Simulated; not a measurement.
Input and command of a calculation (plane waves; scalar-relativistic PAW potentials unless the input names others):

```yaml
crystal:
  lattice:
    - [0.0, 2.9478872063, 2.9478872063]
    - [2.9478872063, 0.0, 2.9478872063]
    - [2.9478872063, 2.9478872063, 0.0]
  atoms:
    - { symbol: Co, position: [0.5, 0.5, 0.5], spin: 2.05 }
    - { symbol: Co, position: [0.25, 0.25, 0.25], spin: 2.05 }
    - { symbol: Co, position: [0.75, 0.75, 0.75], spin: 2.05 }
    - { symbol: Ag, position: [0.0, 0.0, 0.0] }
basis:
  ecutwfc: 420
  xc_grid: 3
kpoints:
  mp_grid: { grid: [5, 5, 5] }
hamiltonian:
  xc: pbe
scf:
  occupations: { method: gaussian, width: 0.1 }
  n_extra_bands: 8
output:
  forces: true
  eigenvalues: true
  stress: true
magnetization:
  spin_polarized: true
```

```bash
dft run input.yaml --threads 1 --pin off --max-ram 2560MiB --backend cpu --events-out ev --progress --plain --runs-dir out
```

Abridged log:
```
Warning: the band count 43 (scf.n_extra_bands) hosts the net moment |M| = 6.1500 μB (N_el = 70) but caps the reachable moment at 2·n_bands − N_el = 16.0000 μB, below the 46 bands that the automatic rule leaves for it — a moment growing past the seed, or the majority channel's smearing tail, pins there with fewer empty majority states than that count leaves; raise or omit scf.n_extra_bands unless the cap is intended
scf.n_extra_bands = 8 over 35 filled bands (N_el = 70.0): the run solves 43 bands
Pseudopotentials: kind: paw
Pseudopotential: Co, paw, valence charge 17, recommended cutoff 420 eV (normal)
Pseudopotential: Ag, paw, valence charge 19, recommended cutoff 420 eV (normal)
Functional definition: PBE
Crystal: 4 atoms, lattice volume = 51.235 Å³
Basis set: ecut = 420 eV, 965 PW (Γ), exchange–correlation on 90×90×90 points (27 copies of the dense FFT grid, shifted against one another)
Bands: 43, of which v1, the nominal top of the filled ones, is band 35 counted from 1 (34 counted from 0)
Symmetry: 48 space group operations
Space group: Fm-3m (ITA 225), of the structure as read, at distance tolerance 3.7e-5 Å
Magnetic group: BNS 225.116 (UNI 1618), of the structure as read, at distance tolerance 3.7e-5 Å
k-points: 10 of 125
Initial density: superposition of atomic densities (chi_scale 0.1, normalization cell)
Starting moments: Σ|m| = 6.15 μB on 3 of 4 sites
Initial wavefunctions: pseudopotential atomic-orbital guess
Functional: x = pbe(κ = 0.804, μ = 0.21951497), c = pbe(β = 0.06672455)
SCF iter   1: F=—  HF=-22966.267150 eV  |F-HF|=—  |Δ(HF+E_count)|=         —  Δρ=7.07e-2 (↑4.93e-2 ↓7.07e-2) dr2=8.36e0  dr2_m=3.12e-1  M=5.965 μB ∫|m|=6.137 μB  β_m=0.30  ethr=3.10e-3  ⟨swp⟩=5.5  Hψ=2610  notcnv=0
Mixer restart at iter 1: flushing history
spin=Collinear: Kerker preconditioning applied to the charge; magnetization (m = ρ↑ − ρ↓) channel mixes plain (no charge-response kernel on spin).
SCF iter   2: F=—  HF=-22966.164373 eV  |F-HF|=—  |Δ(HF+E_count)|=   1.03e-1  Δρ=3.56e-2 (↑2.55e-2 ↓3.56e-2) dr2=2.26e0  dr2_m=1.33e-1  M=5.760 μB ∫|m|=6.060 μB  β_m=0.44  ethr=3.10e-3  ⟨swp⟩=2.0  Hψ=1383  notcnv=0  defer=31
SCF iter   3: F=—  HF=-22967.048519 eV  |F-HF|=—  |Δ(HF+E_count)|=   8.84e-1  Δρ=1.39e-2 (↑1.19e-2 ↓1.39e-2) dr2=3.64e-1  dr2_m=2.19e-2  M=5.604 μB ∫|m|=6.021 μB  β_m=0.72  ethr=3.10e-3  ⟨swp⟩=2.0  Hψ=1321  notcnv=0  defer=31
SCF iter   4: F=—  HF=-22967.355196 eV  |F-HF|=—  |Δ(HF+E_count)|=   3.07e-1  Δρ=2.14e-2 (↑2.14e-2 ↓1.73e-2) dr2=8.04e-2  dr2_m=1.44e-1  M=5.021 μB ∫|m|=5.668 μB  β_m=0.83  ethr=5.19e-4  ⟨swp⟩=2.8  Hψ=1495  notcnv=0  defer=30
SCF iter   5: F=—  HF=-22967.339285 eV  |F-HF|=—  |Δ(HF+E_count)|=   1.59e-2  Δρ=1.42e-2 (↑6.55e-3 ↓1.42e-2) dr2=8.13e-2  dr2_m=3.00e-2  M=4.999 μB ∫|m|=5.649 μB  β_m=0.92  ethr=1.15e-4  ⟨swp⟩=2.2  Hψ=1739  notcnv=0  defer=30
SCF iter   6: F=—  HF=-22967.342363 eV  |F-HF|=—  |Δ(HF+E_count)|=   3.08e-3  Δρ=9.29e-3 (↑6.91e-3 ↓9.29e-3) dr2=6.20e-2  dr2_m=4.98e-3  M=5.001 μB ∫|m|=5.651 μB  β_m=0.76  ethr=1.15e-4  ⟨swp⟩=2.0  Hψ=1699  notcnv=0  defer=30
SCF iter   7: F=—  HF=-22967.333281 eV  |F-HF|=—  |Δ(HF+E_count)|=   9.08e-3  Δρ=5.25e-3 (↑2.99e-3 ↓5.25e-3) dr2=1.34e-2  dr2_m=2.82e-3  M=5.007 μB ∫|m|=5.658 μB  β_m=0.88  ethr=8.86e-5  ⟨swp⟩=1.9  Hψ=1136  notcnv=0  defer=30
SCF iter   8: F=—  HF=-22967.331913 eV  |F-HF|=—  |Δ(HF+E_count)|=   1.37e-3  Δρ=2.02e-3 (↑1.48e-3 ↓2.02e-3) dr2=3.61e-3  dr2_m=4.84e-5  M=5.014 μB ∫|m|=5.665 μB  β_m=0.63  ethr=1.91e-5  ⟨swp⟩=2.0  Hψ=1161  notcnv=0  defer=30
SCF iter   9: F=—  HF=-22967.331310 eV  |F-HF|=—  |Δ(HF+E_count)|=   6.03e-4  Δρ=5.95e-4 (↑5.09e-4 ↓5.95e-4) dr2=2.19e-4  dr2_m=7.39e-5  M=5.013 μB ∫|m|=5.666 μB  β_m=0.82  ethr=5.16e-6  ⟨swp⟩=2.0  Hψ=1451  notcnv=0  defer=30
SCF iter  10: F=—  HF=-22967.331309 eV  |F-HF|=—  |Δ(HF+E_count)|=   1.97e-6  Δρ=1.25e-4 (↑6.88e-5 ↓1.25e-4) dr2=4.33e-6  dr2_m=3.14e-6  M=5.011 μB ∫|m|=5.665 μB  β_m=0.88  ethr=3.13e-7  ⟨swp⟩=2.0  Hψ=1432  notcnv=0  defer=30
SCF iter  11: F=—  HF=-22967.331309 eV  |F-HF|=—  |Δ(HF+E_count)|=   5.81e-7  Δρ=7.88e-5 (↑2.38e-5 ↓7.88e-5) dr2=3.06e-6  dr2_m=4.69e-7  M=5.010 μB ∫|m|=5.665 μB  β_m=0.94  ethr=6.19e-9  ⟨swp⟩=2.5  Hψ=1413  notcnv=0  defer=30
SCF iter  12: F=—  HF=-22967.331309 eV  |F-HF|=—  |Δ(HF+E_count)|=   1.06e-7  Δρ=1.35e-5 (↑6.36e-6 ↓1.35e-5) dr2=7.14e-8  dr2_m=1.92e-8  M=5.010 μB ∫|m|=5.665 μB  β_m=0.96  ethr=4.38e-9  ⟨swp⟩=2.0  Hψ=1131  notcnv=0  defer=30
SCF iter  13: F=—  HF=-22967.331309 eV  |F-HF|=—  |Δ(HF+E_count)|=   2.29e-8  Δρ=1.13e-5 (↑3.96e-6 ↓1.13e-5) dr2=7.74e-8  dr2_m=7.80e-9  M=5.010 μB ∫|m|=5.665 μB  β_m=0.98  ethr=1.02e-10  ⟨swp⟩=2.0  Hψ=1287  notcnv=0  defer=30
SCF iter  14: F=—  HF=-22967.331309 eV  |F-HF|=—  |Δ(HF+E_count)|=   3.95e-9  Δρ=1.27e-5 (↑3.77e-6 ↓1.27e-5) dr2=1.11e-7  dr2_m=1.09e-8  M=5.010 μB ∫|m|=5.665 μB  β_m=0.85  ethr=1.02e-10  ⟨swp⟩=2.0  Hψ=1039  notcnv=0  defer=30
SCF iter  15: F=-22967.331309 eV  HF=-22967.331309 eV  |F-HF|=4.33e-8  |Δ(HF+E_count)|=   2.77e-9  Δρ=9.37e-6 (↑1.51e-6 ↓9.37e-6) dr2=5.02e-8  dr2_m=7.38e-9  M=5.010 μB ∫|m|=5.665 μB  ethr=1.02e-10  ⟨swp⟩=6.8  Hψ=2997  notcnv=0
SCF 1 converged in 15 iterations: F = -22967.331309 eV  dr2 = 5.02e-8
SCF converged after 15 iterations
Magnetization: 5.0102 μB (37.5051 up, 32.4949 down)
Absolute magnetization: 5.6664 μB (∫|ρ↑−ρ↓|, with the PAW one-centre terms)
Spin contamination: 0.1437 ħ² per cell (⟨S²⟩ above its minimum at these occupations)
Per-site moments (μB) at R_I (Å): [(1.93750712, 1.05308989), (1.66923375, 1.05308989), (1.66923375, 1.05308989), (0.01318732, 1.05308989)]
Free energy (F): -22967.331309 eV
Harris-Foulkes:  -22967.331309 eV  (|F-HF|=4.33e-8)
Internal energy: -22967.300079 eV  (E = F + TS)
E sigma→0 (E₀):  -22967.315694 eV
Entropy (-TS):   -0.031230 eV (-7.807 meV/atom)
Fermi energy:    17.827280 eV
--- Forces (eV/Å), atoms counted from 1 ---
  atom   1  Co     0.00000000     0.00000000     0.00000000
  atom   2  Co     0.00000000     0.00000000     0.00000000
  atom   3  Co     0.00000000     0.00000000     0.00000000
  atom   4  Ag     0.00000000     0.00000000     0.00000000
--- Stress (GPa, compression-positive) ---
       -0.455093       0.000000       0.000000
        0.000000      -0.455093       0.000000
        0.000000       0.000000      -0.455093
  P = ⅓ Tr σ = -0.4551 GPa (-4.551 kbar)
```

Apart from outputs and the relaxation, which only the reference makes, the input differs from a reference run on usual settings in basis.xc_grid: not typed → 3; kpoints.mp_grid.grid: [14, 14, 14] → [5, 5, 5]; scf.n_extra_bands: not typed → 8. The reference, at the same geometry, ended its own course with pressure -0.01 GPa, largest force 0.000 eV/Å, no gap on the mesh. This run converged in 15 SCF iterations with an energy at zero smearing 5.67 meV/atom above the reference's, pressure -0.46 GPa, largest force 0.000 eV/Å, no gap on the mesh. Its k mesh is looser than usual, and the result moved.

Time: 5.9 s on 1 thread of Arm Neoverse V1 (shared host), peak memory 0.37 GiB.